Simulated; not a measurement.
Input

```yaml
crystal:
  lattice:
    - [3.6459776827, 0.0, 0.0]
    - [-1.8229888414, 3.1575092949, 0.0]
    - [0.0, 0.0, 11.8201900197]
  atoms:
    - { symbol: Pr, position: [1.0, 0.0, 1.0], spin: 2.452 }
    - { symbol: Pr, position: [1.0, 0.0, 0.5], spin: 2.452 }
    - { symbol: Pr, position: [0.3333333333, 0.6666666667, 0.75], spin: 2.445 }
    - { symbol: Pr, position: [0.6666666667, 0.3333333333, 0.25], spin: 2.445 }
hamiltonian:
  xc: blyp
  pseudopotentials:
    kind: paw
    paw:
      Pr: "pseudopotentials/Pr.paw"
basis:
  ecutwfc: 420
  fft_grid_basis: typed
kpoints:
  mp_grid: { grid: [13, 13, 4], shift: [0, 0, 0] }
magnetization:
  spin_polarized: true
scf:
  occupations: { method: fermi_dirac, width: 0.05 }
output:
  stress: true
```

and its output:

```
band count auto-derived: 59 (N_el = 52.0; filled up to band 26; 38 by the electrons, moments and atoms)
Engine: dft, x86_64-unknown-linux-gnu
Pseudopotentials: kind: paw
Pseudopotential: Pr, paw, valence charge 13, recommended cutoff 420 eV (normal) 
Functional definition: BLYP
  parameter beta = 0.0042
  parameter a = 0.04918
  parameter b = 0.132
  parameter c = 0.2533
  parameter d = 0.349
  exchange = b88_x(beta = beta)
  correlation = lyp_c(a = a, b = b, c = c, d = d)
Crystal: 4 atoms, lattice volume = 136.076 Å³
Basis set: ecut = 420 eV, 2631 PW (Γ), exchange–correlation on 50×50×160 points (8 copies of the dense FFT grid, shifted against one another)
Bands: 59, of which v1, the nominal top of the filled ones, is band 26 counted from 1 (25 counted from 0)
Symmetry: 24 space group operations
Space group: P63/mmc (ITA 194), of the structure as read, at distance tolerance 5.1e-5 Å
Magnetic group: BNS 194.263 (UNI 1493), of the structure as read, at distance tolerance 5.1e-5 Å
k-points: 63 of 676
Non-local potential: Pr, projectors of the file, l = 0: 3, l = 1: 2, l = 2: 2, l = 3: 3
PAW form: soft (Blöchl's): semilocal exchange-correlation on the pseudo side does not see the compensation charge
PAW frozen core: Pr, regenerated for the run's functional, and the local potential with it (the file was generated under x = pbe(κ = 0.804, μ = 0.2195149727645171), c = pbe(β = 0.06672455060314922))
PAW one-centre angular grid: Pr, 590 points (default); XC on 64 Gauss nodes
Initial density: superposition of atomic densities (chi_scale 0.1, normalization cell)
Starting moments: Σ|m| = 9.794 μB on 4 of 4 sites
Initial wavefunctions: pseudopotential atomic-orbital guess
Functional: x = b88, c = lyp
iter 1 solved again at ethr=4.81e-4 eV; its pass at ethr=3.10e-3 eV (dr2=2.50e-1 eV) is discarded
SCF iter   1: F=—  HF=-27813.877289 eV  |F-HF|=—  |Δ(HF+E_count)|=         —  Δρ=3.42e-2 (↑3.02e-2 ↓3.42e-2)  dr2=2.53e-1  dr2_m=1.24e0  M=9.309 μB ∫|m|=9.309 μB  β_m=0.30  ethr=4.81e-4  ⟨swp⟩=1.3  Hψ=32697  notcnv=0
...
SCF iter   5: F=—  HF=-27816.240595 eV  |F-HF|=—  |Δ(HF+E_count)|=   5.44e-7  Δρ=1.52e-5 (↑1.52e-5 ↓1.87e-6)  dr2=5.00e-7  dr2_m=7.28e-8  M=10.155 μB ∫|m|=10.155 μB  ethr=8.79e-8  ⟨swp⟩=1.0  Hψ=18788  notcnv=0
SCF iter   6: F=—  HF=-27816.240595 eV  |F-HF|=—  |Δ(HF+E_count)|=   2.31e-8  Δρ=6.64e-6 (↑6.64e-6 ↓3.59e-7)  dr2=1.40e-7  dr2_m=1.36e-8  M=10.154 μB ∫|m|=10.154 μB  ethr=1.52e-9  ⟨swp⟩=1.0  Hψ=18788  notcnv=0
SCF iter   7: F=—  HF=-27816.240595 eV  |F-HF|=—  |Δ(HF+E_count)|=   5.51e-9  Δρ=1.51e-5 (↑1.51e-5 ↓5.35e-7)  dr2=9.75e-7  dr2_m=6.97e-8  M=10.154 μB ∫|m|=10.154 μB  ethr=3.72e-10  ⟨swp⟩=1.0  Hψ=18788  notcnv=0
SCF iter   8: F=—  HF=-27816.240595 eV  |F-HF|=—  |Δ(HF+E_count)|=   5.48e-9  Δρ=4.66e-6 (↑4.66e-6 ↓1.25e-7)  dr2=6.26e-8  dr2_m=6.63e-9  M=10.154 μB ∫|m|=10.154 μB  ethr=1.92e-10  ⟨swp⟩=1.0  Hψ=18788  notcnv=0
SCF iter   9: F=-27816.240595 eV  HF=-27816.240595 eV  |F-HF|=2.64e-9  |Δ(HF+E_count)|=  4.69e-10  Δρ=8.97e-7 (↑8.97e-7 ↓1.41e-8)  dr2=2.64e-9  dr2_m=2.49e-10  M=10.154 μB ∫|m|=10.154 μB  ethr=1.71e-10  ⟨swp⟩=1.0  Hψ=18788  notcnv=0
SCF iter  10: F=-27816.240595 eV  HF=-27816.240595 eV  |F-HF|=2.72e-9  |Δ(HF+E_count)|=  1.09e-11  Δρ=9.12e-7 (↑9.12e-7 ↓1.41e-8)  dr2=2.73e-9  dr2_m=2.57e-10  M=10.154 μB ∫|m|=10.154 μB  ethr=5.08e-12  ⟨swp⟩=1.0  Hψ=18788  notcnv=0
SCF 4 converged in 10 iterations: F = -27816.240595 eV  dr2 = 2.73e-9
iter 1 solved again at ethr=5.25e-12 eV; its pass at ethr=3.10e-3 eV (dr2=2.73e-9 eV) is discarded
SCF iter   1: F=—  HF=-27816.240595 eV  |F-HF|=—  |Δ(HF+E_count)|=         —  Δρ=9.12e-7 (↑9.12e-7 ↓1.41e-8)  dr2=2.73e-9  dr2_m=2.57e-10  M=10.154 μB ∫|m|=10.154 μB  β_m=0.30  ethr=5.25e-12  ⟨swp⟩=3.0  Hψ=34889  notcnv=0
spin=Collinear: Kerker preconditioning applied to the charge; magnetization (m = ρ↑ − ρ↓) channel mixes plain (no charge-response kernel on spin).
SCF iter   2: F=—  HF=-27816.240595 eV  |F-HF|=—  |Δ(HF+E_count)|=   2.14e-9  Δρ=1.01e-5 (↑1.01e-5 ↓7.29e-8)  dr2=3.23e-7  dr2_m=3.15e-8  M=10.154 μB ∫|m|=10.154 μB  β_m=0.16  ethr=5.24e-12  ⟨swp⟩=4.2  Hψ=18431  notcnv=0  recentre
SCF iter   3: F=-27816.240595 eV  HF=-27816.240595 eV  |F-HF|=1.46e-11  |Δ(HF+E_count)|=   2.16e-9  Δρ=8.38e-8 (↑8.38e-8 ↓1.16e-8)  dr2=2.15e-11  dr2_m=2.08e-12  M=10.154 μB ∫|m|=10.154 μB  ethr=5.24e-12  ⟨swp⟩=1.0  Hψ=18805  notcnv=0
SCF 5 converged in 3 iterations: F = -27816.240595 eV  dr2 = 2.15e-11
Symmetry: 2 space group operations
k-points: 189 of 676 (time reversal used)
iter 1 solved again at ethr=1.00e-12 eV; its pass at ethr=1.92e-6 eV (dr2=2.15e-11 eV) is discarded
SCF iter   1: F=—  HF=-27816.240595 eV  |F-HF|=—  |Δ(HF+E_count)|=         —  Δρ=8.75e-8 (↑8.75e-8 ↓1.00e-8)  dr2=2.19e-11  dr2_m=2.34e-12  M=10.154 μB ∫|m|=10.154 μB  ethr=1.00e-12  ⟨swp⟩=1.0  Hψ=101622  notcnv=0
spin=Collinear: Kerker preconditioning applied to the charge; magnetization (m = ρ↑ − ρ↓) channel mixes plain (no charge-response kernel on spin).
SCF iter   2: F=—  HF=-27816.242793 eV  |F-HF|=—  |Δ(HF+E_count)|=   2.20e-3  Δρ=4.90e-3 (↑4.90e-3 ↓1.52e-4)  dr2=5.97e-2  dr2_m=7.31e-3  M=10.160 μB ∫|m|=10.160 μB  ethr=1.92e-6  ⟨swp⟩=1.0  Hψ=84640  notcnv=0
SCF iter   3: F=—  HF=-27816.434124 eV  |F-HF|=—  |Δ(HF+E_count)|=   1.91e-1  Δρ=6.67e-2 (↑6.67e-2 ↓2.50e-3)  dr2=1.28e1  dr2_m=1.34e0  M=9.807 μB ∫|m|=9.807 μB  ethr=1.92e-6  ⟨swp⟩=1.0  Hψ=74525  notcnv=0
SCF iter   4: F=—  HF=-27816.265505 eV  |F-HF|=—  |Δ(HF+E_count)|=   1.69e-1  Δρ=2.47e-2 (↑2.47e-2 ↓8.45e-4)  dr2=2.12e0  dr2_m=1.85e-1  M=10.039 μB ∫|m|=10.039 μB  ethr=1.92e-6  ⟨swp⟩=1.0  Hψ=66322  notcnv=0
SCF iter   5: F=—  HF=-27816.247236 eV  |F-HF|=—  |Δ(HF+E_count)|=   1.83e-2  Δρ=2.73e-3 (↑2.73e-3 ↓3.20e-4)  dr2=9.77e-3  dr2_m=2.33e-3  M=10.223 μB ∫|m|=10.223 μB  ethr=1.92e-6  ⟨swp⟩=1.0  Hψ=65453  notcnv=0
SCF iter   6: F=—  HF=-27816.375227 eV  |F-HF|=—  |Δ(HF+E_count)|=   1.28e-1  Δρ=5.43e-2 (↑5.43e-2 ↓1.89e-3)  dr2=8.79e0  dr2_m=8.89e-1  M=9.880 μB ∫|m|=9.880 μB  ethr=1.92e-6  ⟨swp⟩=1.0  Hψ=73626  notcnv=0
SCF iter   7: F=—  HF=-27816.259317 eV  |F-HF|=—  |Δ(HF+E_count)|=   1.16e-1  Δρ=6.69e-3 (↑6.69e-3 ↓4.83e-4)  dr2=1.21e-1  dr2_m=1.39e-2  M=10.070 μB ∫|m|=10.070 μB  ethr=1.92e-6  ⟨swp⟩=1.0  Hψ=65762  notcnv=0
SCF iter   8: F=—  HF=-27816.272295 eV  |F-HF|=—  |Δ(HF+E_count)|=   1.30e-2  Δρ=5.23e-3 (↑5.23e-3 ↓2.70e-4)  dr2=6.81e-2  dr2_m=8.37e-3  M=10.082 μB ∫|m|=10.082 μB  ethr=1.92e-6  ⟨swp⟩=1.0  Hψ=65416  notcnv=0
```

The calculation hadn't finished when its time ran out.

The f occupation was not exhaustively searched.

The BLYP equation of state behind this (4 atoms in its input) was stopped at its time limit after 11 min of wall time on 4 threads (processor not recorded). The program was a development build.
